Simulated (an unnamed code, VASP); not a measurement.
# In2GaAsP2: VASP beside the unnamed code

One calculation is typed for both programs; each brings its own data sets. How far apart do they land? The cell is taken from a series of runs on this material, whose earlier steps may have relaxed, scaled, displaced or heated it; both programs get it as it stands.

Calculated with the unnamed code; plane waves, with VASP 6.6.1 beside it; PBEsol, spin-orbit coupling.

### Step 1. The starting structure

The cell holds 12 atoms: 4 In, 4 P, 2 Ga and 2 As. Cell: a = 4.105 Å, b = 4.098 Å, c = 17.447 Å, α = 90.0°, β = 90.0°, γ = 90.0°. It derives from InP. The structure's axis is c.

As a file:

```cif
data_structure
_symmetry_space_group_name_H-M 'P 1'
_symmetry_Int_Tables_number 1
_cell_length_a 4.1051
_cell_length_b 4.0980
_cell_length_c 17.4471
_cell_angle_alpha 90.000
_cell_angle_beta 90.000
_cell_angle_gamma 90.000
_cell_volume 293.51
loop_
_atom_site_label
_atom_site_type_symbol
_atom_site_fract_x
_atom_site_fract_y
_atom_site_fract_z
_atom_site_occupancy
In1 In 0.00000 0.00000 0.04330 1
In2 In 0.50000 0.50000 0.21424 1
In3 In 0.00000 0.00000 0.38509 1
In4 In 0.50000 0.50000 0.55588 1
P5 P 0.50000 0.00000 0.12856 1
P6 P 0.00000 0.50000 0.29953 1
P7 P 0.50000 0.00000 0.47039 1
P8 P 0.00000 0.50000 0.64184 1
Ga9 Ga 0.00000 0.00000 0.71466 1
Ga10 Ga 0.50000 0.50000 0.87288 1
As11 As 0.50000 0.00000 0.79362 1
As12 As 0.00000 0.50000 0.95114 1
```

### Step 2. VASP: single point, PBEsol, spin-orbit coupling

With cell and atoms fixed, the geometry can't cause a difference; cores, projectors, grids and the points listed under the comparison can.

Lines of VASP's logs that name or quote its potential files are left out.

INCAR

```
SYSTEM = In2GaAsP2
PREC = Accurate
ENCUT = 400
EDIFF = 1E-06
NELM = 200
ISMEAR = -1
SIGMA = 0.02
LREAL = .FALSE.
ALGO = Normal
GGA = PS
LNONCOLLINEAR = .TRUE.
MAGMOM = 0 0 0 0 0 0 0 0 0 0 0 0 0 0 0 0 0 0 0 0 0 0 0 0 0 0 0 0 0 0 0 0 0 0 0 0
NBANDS = 132
GGA_COMPAT = .FALSE.
LASPH = .TRUE.
LSORBIT = .TRUE.
LORBIT = 11
LWAVE = .FALSE.
LCHARG = .FALSE.
ISIF = 2
EFERMI = MIDGAP
KPAR = 2
```

POSCAR

```
In2GaAsP2
1.0
    4.1050956851      0.0000000000      0.0000000000
    0.0000000000      4.0979990123      0.0000000000
    0.0000000000      0.0000000000     17.4471179195
In P Ga As
4 4 2 2
Direct
    0.0000000000      0.0000000000      0.0432998252
    0.5000000000      0.5000000000      0.2142429710
    0.0000000000      0.0000000000      0.3850873542
    0.5000000000      0.5000000000      0.5558772797
    0.5000000000      0.0000000000      0.1285604049
    0.0000000000      0.5000000000      0.2995325205
    0.5000000000      0.0000000000      0.4703928328
    0.0000000000      0.5000000000      0.6418374433
    0.0000000000      0.0000000000      0.7146634203
    0.5000000000      0.5000000000      0.8728798871
    0.5000000000      0.0000000000      0.7936238232
    0.0000000000      0.5000000000      0.9511377080
```

KPOINTS

```
Automatic mesh
0
Gamma
6 6 2
0 0 0
```

PAW data sets: In_d, P, Ga_d and As (PBE family, release 64).

Launch:

```console
$ mpirun -np 2 vasp_ncl
```

Numbers of over 12 decimals in the logs are rounded to 6 here.

The program printed:

```text
[banner, memory and clock lines left out]
running    2 mpi-ranks, on    1 nodes
 distrk:  each k-point on    1 cores,    2 groups
 distr:  one band on    1 cores,    1 groups

 POSCAR found type information on POSCAR InP GaAs
 POSCAR found :  4 types and      12 ions
|                                                                             |
|               ----> ADVICE to this user running VASP <----                  |
|                                                                             |
|     You enforced a specific xc type in the INCAR file but a different       |
|     [... a line on the potential file left out ...]
|     I HOPE YOU KNOW WHAT YOU ARE DOING!                                     |
|                                                                             |

 LDA part: xc-table for (Slater+PW92), standard interpolation
 POSCAR, INCAR and KPOINTS ok, starting setup
 FFT: planning ... GRIDC
 FFT: planning ... GRID_SOFT
 FFT: planning ... GRID
 WAVECAR not read
 entering main loop
       N       E                     dE             d eps       ncg     rms          rms(c)
DAV:   1     0.113220897254E+04    0.11322E+04   -0.38650E+04  8480   0.174E+03
DAV:   2     0.179027513801E+03   -0.95318E+03   -0.92568E+03  8528   0.507E+02
DAV:   3    -0.341566571422E+02   -0.21318E+03   -0.20125E+03  9660   0.226E+02
DAV:   4    -0.556438458039E+02   -0.21487E+02   -0.21035E+02 10552   0.677E+01
DAV:   5    -0.568421881246E+02   -0.11983E+01   -0.11887E+01 12656   0.165E+01    0.135E+01
DAV:   6    -0.550614309438E+02    0.17808E+01   -0.36302E+00 11820   0.176E+01    0.649E+00
DAV:   7    -0.549011087869E+02    0.16032E+00   -0.18027E+00 12800   0.587E+00    0.253E+00
DAV:   8    -0.548850924137E+02    0.16016E-01   -0.17375E-01 11348   0.315E+00    0.190E+00
DAV:   9    -0.548870819436E+02   -0.19895E-02   -0.70624E-02 11520   0.152E+00    0.779E-01
DAV:  10    -0.548835436722E+02    0.35383E-02   -0.25045E-02 11468   0.148E+00    0.431E-01
DAV:  11    -0.548839946984E+02   -0.45103E-03   -0.36651E-03 10416   0.495E-01    0.113E-01
DAV:  12    -0.548839969155E+02   -0.22171E-05   -0.42367E-04 14076   0.163E-01    0.602E-02
DAV:  13    -0.548840024016E+02   -0.54861E-05   -0.46515E-05 11116   0.340E-02    0.579E-02
DAV:  14    -0.548840088392E+02   -0.64376E-05   -0.87199E-06  8928   0.389E-02    0.457E-02
DAV:  15    -0.548840040959E+02    0.47433E-05   -0.34657E-05 10996   0.392E-02    0.343E-02
DAV:  16    -0.548840042658E+02   -0.16985E-06   -0.46216E-06  9036   0.140E-02
   1 F= -.54884004E+02 E0= -.54884003E+02  d E =-.288930E-05  mag=     0.0000    -0.0000    -0.0000
```

OUTCAR, selected parts (step 2):

```text
ion  position               nearest neighbor table
   1  0.000  0.000  0.043-   5 2.53   5 2.53  12 2.60  12 2.60
   2  0.500  0.500  0.214-   6 2.54   6 2.54   5 2.54   5 2.54
   3  0.000  0.000  0.385-   6 2.54   6 2.54   7 2.54   7 2.54
   4  0.500  0.500  0.556-   7 2.53   7 2.53   8 2.54   8 2.54
   5  0.500  0.000  0.129-   1 2.53   1 2.53   2 2.54   2 2.54
   6  0.000  0.500  0.300-   3 2.54   3 2.54   2 2.54   2 2.54
   7  0.500  0.000  0.470-   4 2.53   4 2.53   3 2.54   3 2.54
   8  0.000  0.500  0.642-   9 2.41   9 2.41   4 2.54   4 2.54
   9  0.000  0.000  0.715-   8 2.41   8 2.41  11 2.47  11 2.47
  10  0.500  0.500  0.873-  12 2.47  12 2.47  11 2.47  11 2.47
  11  0.500  0.000  0.794-  10 2.47  10 2.47   9 2.47   9 2.47
  12  0.000  0.500  0.951-  10 2.47  10 2.47   1 2.60   1 2.60

  LATTYP: Found a simple orthorhombic cell.
 ALAT       =     4.0979990123
 B/A-ratio  =     1.0017317410
 C/A-ratio  =     4.2574724560

 Subroutine GETGRP returns: Found  4 space group operations
 (whereof  4 operations were pure point group operations)

The static configuration has the point symmetry C_2v.

 Found     32 irreducible k-points:

   k-points           NKPTS =     32   k-points in BZ     NKDIM =     32   number of bands    NBANDS=    132

   dimension x,y,z NGX =    28 NGY =   28 NGZ =  120
   dimension x,y,z NGXF=    56 NGYF=   56 NGZF=  240

   ENCUT  =  400.0 eV  29.40 Ry    5.42 a.u.   6.69  6.68 28.45*2*pi/ulx,y,z

   NELECT =     108.0000    total number of electrons

 k-points in reciprocal lattice and weights: Automatic mesh
   0.00000000  0.00000000  0.00000000       0.014
   0.16666667  0.00000000  0.00000000       0.028
   0.33333333  0.00000000  0.00000000       0.028
   0.50000000  0.00000000  0.00000000       0.014
   0.00000000  0.16666667  0.00000000       0.028
   0.16666667  0.16666667  0.00000000       0.056
   0.33333333  0.16666667  0.00000000       0.056
   0.50000000  0.16666667  0.00000000       0.028
   0.00000000  0.33333333  0.00000000       0.028
[...]
0.33333333  0.50000000  0.50000000       0.028
   0.50000000  0.50000000  0.50000000       0.014

 average (electrostatic) potential at core
       1 -95.9979       2 -96.0256       3 -96.0244       4 -96.0127       5 -83.2940
       6 -83.2827       7 -83.2815       8 -83.3948       9 -65.2715      10 -65.2391
      11 -49.2017      12 -49.1083

 E-fermi :   4.9415

 k-point     1 :       0.0000    0.0000    0.0000
  band No.  band energies     occupation
    ...
    104       4.5160      1.00000
    105       4.6779      1.00000
    106       4.6779      1.00000
    107       4.7778      0.99972
    108       4.7778      0.99972
    109       5.1049      0.00028
    110       5.1049      0.00028
    111       6.0137      0.00000
    112       6.0137      0.00000
    113       6.1652      0.00000
    ...

 k-point     2 :       0.1667    0.0000    0.0000
  band No.  band energies     occupation
    ...
    104       3.9837      1.00000
    105       4.0910      1.00000
    106       4.1063      1.00000
    107       4.6496      1.00000
    108       4.6603      1.00000
    109       6.1968      0.00000
    110       6.2100      0.00000
    111       6.4109      0.00000
    112       6.4148      0.00000
    113       6.6856      0.00000
    ...

 k-point     3 :       0.3333    0.0000    0.0000
  band No.  band energies     occupation
    ...
    104       3.8722      1.00000
    105       3.9736      1.00000
    106       3.9792      1.00000
    107       4.3683      1.00000
    108       4.3747      1.00000
    109       5.8752      0.00000
    110       5.8793      0.00000
    111       6.0410      0.00000
    112       6.0444      0.00000
    113       6.7226      0.00000
    ...

  Total       -0.0956153     -0.1964050     -0.1541791      0.0000000      0.0000000      0.0000000
  in kB       -0.5219381     -1.0721221     -0.8416225      0.0000000      0.0000000      0.0000000
  external PRESSURE =      -0.8118942 kB  Pullay stress =       0.0000000 kB

  energy-cutoff  :      400.00
  volume of cell :      293.51
      direct lattice vectors                 reciprocal lattice vectors
     4.105095685  0.000000000  0.000000000     0.243599681  0.000000000  0.000000000
     0.000000000  4.097999012  0.000000000     0.000000000  0.244021533  0.000000000
     0.000000000  0.000000000 17.447117919     0.000000000  0.000000000  0.057316057

 POSITION                                       TOTAL-FORCE (eV/Angst)
 -----------------------------------------------------------------------------------
      0.00000      0.00000      0.75546         0.000000      0.000000      0.009605
      2.05255      2.04900      3.73792         0.000000      0.000000     -0.003089
      0.00000      0.00000      6.71866         0.000000      0.000000      0.000197
      2.05255      2.04900      9.69846         0.000000      0.000000     -0.004778
      2.05255      0.00000      2.24301         0.000000      0.000000      0.006997
      0.00000      2.04900      5.22598         0.000000      0.000000      0.002617
      2.05255      0.00000      8.20700         0.000000      0.000000      0.000328
      0.00000      2.04900     11.19821         0.000000      0.000000      0.009811
      0.00000      0.00000     12.46882         0.000000      0.000000     -0.021882
      2.05255      2.04900     15.22924         0.000000      0.000000     -0.011411
      2.05255      0.00000     13.84645         0.000000      0.000000      0.004674
      0.00000      2.04900     16.59461         0.000000      0.000000      0.006931
 -----------------------------------------------------------------------------------
    total drift:                                0.000000      0.000000      0.003353

  FREE ENERGIE OF THE ION-ELECTRON SYSTEM (eV)
  ---------------------------------------------------
  free  energy   TOTEN  =       -54.8840042658 eV

  energy  without entropy=      -54.8840013765  energy(sigma->0) =      -54.88400282

 Spin-Orbit-Coupling matrix elements
 Ion:    1  E_soc:     -0.0734527
 Ion:    2  E_soc:     -0.0723678
 Ion:    3  E_soc:     -0.0723773
 Ion:    4  E_soc:     -0.0726136
 Ion:    5  E_soc:     -0.0011393
 Ion:    6  E_soc:     -0.0011229
 Ion:    7  E_soc:     -0.0011215
 Ion:    8  E_soc:     -0.0010254
 Ion:    9  E_soc:     -0.0115560
 Ion:   10  E_soc:     -0.0118365
 Ion:   11  E_soc:     -0.0240162
 Ion:   12  E_soc:     -0.0246764

 total charge
# of ion       s       p       d       tot
------------------------------------------
    1        0.839   0.774   9.895  11.509
    2        0.830   0.779   9.901  11.510
    3        0.830   0.780   9.901  11.510
    4        0.831   0.782   9.899  11.512
    5        1.028   1.478   0.000   2.506
    6        1.028   1.480   0.000   2.508
    7        1.027   1.480   0.000   2.508
    8        1.027   1.470   0.000   2.496
    9        0.872   0.773   9.996  11.641
   10        0.881   0.773   9.991  11.645
   11        1.215   1.571   0.029   2.815
   12        1.216   1.579   0.026   2.821
--------------------------------------------------
tot         11.623  13.720  59.638  84.981

 magnetization (x)
# of ion       s       p       d       tot
------------------------------------------
    1        0.000   0.000   0.000   0.000
    2        0.000   0.000   0.000   0.000
    3        0.000   0.000   0.000   0.000
    4        0.000   0.000   0.000   0.000
    5        0.000   0.000   0.000   0.000
    6        0.000   0.000   0.000   0.000
    7        0.000   0.000   0.000   0.000
    8        0.000   0.000   0.000   0.000
    9        0.000   0.000   0.000   0.000
   10        0.000   0.000   0.000   0.000
   11        0.000   0.000   0.000   0.000
   12        0.000   0.000   0.000   0.000
--------------------------------------------------
tot          0.000   0.000   0.000   0.000

 magnetization (y)
# of ion       s       p       d       tot
------------------------------------------
    1        0.000   0.000   0.000   0.000
    2        0.000   0.000   0.000   0.000
    3        0.000   0.000   0.000   0.000
    4        0.000   0.000   0.000   0.000
    5        0.000   0.000   0.000   0.000
    6        0.000   0.000   0.000   0.000
    7        0.000   0.000   0.000   0.000
    8        0.000   0.000   0.000   0.000
    9        0.000   0.000   0.000   0.000
   10        0.000   0.000   0.000   0.000
   11        0.000   0.000   0.000   0.000
   12        0.000   0.000   0.000   0.000
--------------------------------------------------
tot          0.000   0.000   0.000   0.000

 magnetization (z)
# of ion       s       p       d       tot
------------------------------------------
    1        0.000   0.000   0.000   0.000
    2        0.000   0.000   0.000   0.000
    3        0.000   0.000   0.000   0.000
    4        0.000   0.000   0.000   0.000
    5        0.000   0.000   0.000   0.000
    6        0.000   0.000   0.000   0.000
    7        0.000   0.000   0.000   0.000
    8        0.000   0.000   0.000   0.000
    9        0.000   0.000   0.000   0.000
   10        0.000   0.000   0.000   0.000
   11        0.000   0.000   0.000   0.000
   12        0.000   0.000   0.000   0.000
--------------------------------------------------
tot          0.000   0.000   0.000   0.000

[... 3 further parts left out ...]
```

The run ends at a pressure of -0.08 GPa, with forces up to 0.022 eV/Å.

(Part 1 of 2 ends here.)

[Lines on the potential files, build, host, timing and source positions are cut from VASP's logs without a mark.]

[Logs are printed without paths, hosts, clocks, repeated set-up lines and the standing remarks that a program may print on its own settings, such as how far it seeks lower states.]

[Hosts, paths, dates, database ids (printed as entryN), source tags and the programs' standing remarks are cut or masked in the printed files.]

[VASP runs that did not converge can be left out without a line of their own.]
